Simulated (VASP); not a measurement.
Results of a VASP single-point calculation on ZnO (strained zincblende)

POSCAR

```
Zn O
 1.0000000000000000
     0.0000000000000000    2.2866375930000000    2.2763938208000001
     2.2866375930000000    0.0000000000000000    2.2763938208000001
     2.2866375930000000    2.2866375930000000    0.0000000000000000
 Zn  O
   1   1
Cartesian
  0.0000000000000000  0.0000000000000000  0.0000000000000000
  1.1433187965000000  1.1433187965000000  1.1381969104000000
```

```
gap between bands v and c : 0.66 eV
least direct gap          : 0.66 eV
```

Band v is the last that the valence electrons fill when counted band by band, and c is the next. Levels in eV from the top of v:

```json
{"point": "Γ", "v−1": "-0.01", "v": "0.00", "c": "0.66", "c+1": "13.41"}
{"point": "X", "v−1": "-2.25", "v": "-2.25", "c": "5.23", "c+1": "8.89"}
{"point": "K", "v−1": "-2.68", "v": "-1.72", "c": "6.66", "c+1": "8.53"}
{"point": "L", "v−1": "-0.82", "v": "-0.81", "c": "5.46", "c+1": "7.92"}
{"point": "W", "v−1": "-3.01", "v": "-2.11", "c": "7.21", "c+1": "8.91"}
```

Question: Which of these levels of theory gave these results?
A. LDA
B. PBE with spin–orbit coupling
C. r²SCAN
D. HSE06
E. PBE
F. PBEsol
G. PBE0

Answer: E.

The INCAR was:

```
NSW = 0
LCHARG = .FALSE.
LREAL = .FALSE.
GGA = PE
LASPH = .TRUE.
PREC = Accurate
ISMEAR = -1
ISIF = 2
IBRION = -1
NELM = 120
LWAVE = .FALSE.
SIGMA = 0.02
ENCUT = 520
EDIFF = 1E-7
NBANDS = 16
```

Timing: the PBE single point behind this (2 atoms in its input) needed 12 s (wall time) on one MPI rank of Intel Xeon 6975P-C. The command was `mpirun -np 1 vasp_std`. The host was shared with other jobs, which can slow a run.
